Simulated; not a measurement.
# LiSc2AlN2 under compression: one row to predict

The cell was found from a structure generator's guess, not taken from experiment.

All numbers below come from DFT PBE, scalar-relativistic, plane waves, PAW. Cutoff 420 eV, Γ-centred 10×10×10 mesh (6-atom cell), Gaussian smearing of 0.10 eV, no spin polarisation.

```
Li Sc Al N
1.0
    -2.21402    2.21402    4.09031
     2.21402   -2.21402    4.09031
     2.21402    2.21402   -4.09031
Li Sc Al N
1 2 1 2
Direct
  0.00000 0.00000 0.00000
  0.75000 0.25000 0.50000
  0.25000 0.75000 0.50000
  0.50000 0.50000 0.00000
  0.26002 0.26002 0.00000
  0.73998 0.73998 0.00000
```

The cell was set to several volumes, with shape and atoms relaxed at each where symmetry leaves them free. Pressure is positive in compression, and energies count from the lowest row. No row has a gap on its mesh.

```csv
row,V (Å³/atom),P (GPa),ΔE (meV/atom)
1,11.763,18.93,84.5
2,12.164,?,?
3,12.565,7.95,18.8
4,12.966,3.66,4.5
5,13.367,-0.01,0.0
6,13.768,-3.12,4.0
7,14.169,-5.74,15.2
8,14.704,-8.56,39.3
```

Problem. Find B = −V·ΔP/ΔV from rows 4 and 6 and from rows 1 and 3, and from the two its slope B′ and its value B0 at zero pressure.

Solution. Rows 4 and 6 give −(12.966 + 13.768)/2 × (-3.12 − (3.66))/(13.768 − 12.966) = 113.0 GPa at a mean pressure of 0.27 GPa. Rows 1 and 3 give −(11.763 + 12.565)/2 × (7.95 − (18.93))/(12.565 − 11.763) = 166.5 GPa at a mean pressure of 13.44 GPa. So B′ = (166.5 − 113.0)/(13.44 − (0.27)) = 4.06 and B0 = 113.0 − 4.06 × (0.27) = 111.9 GPa. A third-order Birch–Murnaghan fit to all the energies gives B0 = 111.8 GPa and B′ = 4.4.

Problem. Estimate the pressure and energy of row 2.

Solution. From row 5, V0 = 13.367 × (1 + (-0.01)/111.9) = 13.366 Å³/atom. Murnaghan's form P = (B0/B′)·[(V0/V)^B′ − 1] gives (111.9/4.06) × [(13.366/12.164)^4.06 − 1] = 12.85 GPa; the computed pressure is 13.00 GPa, so the estimate is off by -0.15 GPa. The work of compression from row 3, with the mean of the two pressures, gives ΔE = 18.8 + (12.85 + 7.95)/2 × (12.565 − 12.164)/160.2 × 1000 = 44.8 meV/atom (1 eV/Å³ = 160.2 GPa); the computed value is 44.8 meV/atom.

All volumes keep the k mesh of the relaxed cell. A later test with randomly moved atoms came back to the same energy, though modes that don't fit the test's cell weren't probed.

Wall time of the runs with 6 atoms in the input, where recorded: PBE cell relaxation (2 runs), 31 to 32 s each; PBE fixed-volume relaxation (7 runs), 30 to 38 s each. They ran on one thread of Intel Xeon Platinum 8488C (Sapphire Rapids). Launch command: `dft run input.yaml --threads 1 --pin off --max-ram 2560MiB --backend cpu --events-out ev --progress --plain --runs-dir out`. Each time covers all that its run computed. The hosts were shared with other jobs. The program was a development build.
